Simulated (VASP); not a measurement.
# BN: density of states

BN, R3m (no. 160), 2 atoms in the cell. PBEsol; PAW potentials N, B (PBE set).

What the run is for: density of states.

## Input

INCAR.step1:
```
SYSTEM = BN
  GGA = PS
  ISMEAR = 0
  SIGMA = 0.03
  LWAVE = .FALSE.
  LCHARG = .TRUE.
  NBANDS = 20
  PREC = Accurate
  LASPH = .TRUE.
  LREAL = .FALSE.
  ALGO = Normal
  EDIFF = 1E-6
  NELM = 120
  GGA_COMPAT = .FALSE.
  ENCUT = 640
  EFERMI = MIDGAP
  KPAR = 2
```

INCAR.step2, as INCAR.step1 but for:
```
- ISMEAR = 0
- SIGMA = 0.03
- LCHARG = .TRUE.
+ ISMEAR = -5
+ LCHARG = .FALSE.
+ NEDOS = 4001
+ LORBIT = 11
+ EMIN = -9.8447
+ EMAX = 12.1553
+ ICHARG = 11
```

KPOINTS.step1:
```
k-points
0
Gamma
  10 10 10
```

KPOINTS.step2:
```
Automatic mesh
0
Gamma
  30 30 30
  0 0 0
```

POSCAR:
```
BN
1.0
    1.2511217832      0.7223354983      3.3729344033
   -1.2511217832      0.7223354983      3.3729344033
    0.0000000000     -1.4446709966      3.3729344033
N B
1 1
Direct
    0.6672382000      0.6672382000      0.6672382000
    0.0003288000      0.0003288000      0.0003288000
```

Commands (each step's output is kept before the next begins):
```
cat potpaw_PBE.64/N/POTCAR potpaw_PBE.64/B/POTCAR > POTCAR
cp INCAR.step1 INCAR
cp KPOINTS.step1 KPOINTS
mpirun -np 2 vasp_std > vasp.out
cp INCAR.step2 INCAR
cp KPOINTS.step2 KPOINTS
mpirun -np 2 vasp_std > vasp.out
```

## Result

- Gap on the mesh (eV): 4.120
- Fermi level (eV): 4.166

VASP 6.6.1 took 181 s on 2 cores (Intel Xeon 6975P-C (Granite Rapids)), a shared host.
